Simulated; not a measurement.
Method: DFT PBE, scalar-relativistic, plane waves, PAW. All cells share a 420 eV cutoff and Γ-centred k meshes spaced about 0.3 Å⁻¹ or finer (0.25 for metals, 2π included). No spin polarisation in the final relaxations.

These are static total energies at zero pressure. All come from trial cells, and lower structures may exist.

Problem. These unrelaxed guesses for Sc2Ga3N3 are each relaxed within their symmetry. Order them by the energy at which they end, lowest first.
A.

```xyz
8
Lattice="3.2000 0.0000 0.0000 -1.6000 2.7713 0.0000 0.0000 0.0000 13.3000" Properties=species:S:1:pos:R:3 pbc="T T T"
Sc    0.0000    1.8475    1.2502
Sc    1.6000    0.9238   12.0498
Ga    1.6000    0.9238    4.4555
Ga    0.0000    1.8475    8.8445
Ga    0.0000    0.0000    6.6500
N     1.6000    0.9238    2.3940
N     0.0000    1.8475   10.9060
N     0.0000    0.0000    0.0000
```

B.

```xyz
8
Lattice="-1.5900 1.5900 11.7000 1.5900 -1.5900 11.7000 1.5900 1.5900 -11.7000" Properties=species:S:1:pos:R:3 pbc="T T T"
Sc    0.0000    0.0000   13.9230
Sc    0.0000    0.0000    9.4770
Ga    0.0000    0.0000    0.0000
Ga    0.0000    0.0000    4.5630
Ga    0.0000    0.0000   18.8370
N     0.0000    0.0000    2.2230
N     0.0000    0.0000   21.1770
N     0.0000    0.0000   11.7000
```

C.

```xyz
8
Lattice="3.1800 0.0000 0.0000 0.0000 3.1800 0.0000 0.0000 0.0000 11.7000" Properties=species:S:1:pos:R:3 pbc="T T T"
Sc    1.5900    1.5900    9.4770
Sc    1.5900    1.5900    2.2230
Ga    0.0000    0.0000    0.0000
Ga    0.0000    0.0000    4.5630
Ga    0.0000    0.0000    7.1370
N     0.0000    0.0000    9.4770
N     0.0000    0.0000    2.2230
N     1.5900    1.5900    0.0000
```

Solution. A (ends in P-3m1, 0 meV/atom), B (ends in I4/mmm, 29 meV/atom), C (ends in P4/mmm, 42 meV/atom).

For metals, differences of a few meV/atom aren't resolved. With atoms moved at random, P-3m1 came back. Without a clear test, and held by symmetry: I4/mmm and P4/mmm. Some types were kept out of the candidates beforehand, so the set may lack a known form.

Cost: 6 of the runs behind this (PBE cell relaxation; inputs of 8 atoms) took 6.4 s to 3.9 min of wall time each (median 43 s), on one thread of AMD EPYC 9R45 (Zen 5). Launch command: `dft run input.yaml --threads 1 --pin off --max-ram 2560MiB --backend cpu --events-out ev --progress --plain --runs-dir out`. The hosts were shared, so the times are rough. The program was a development build.
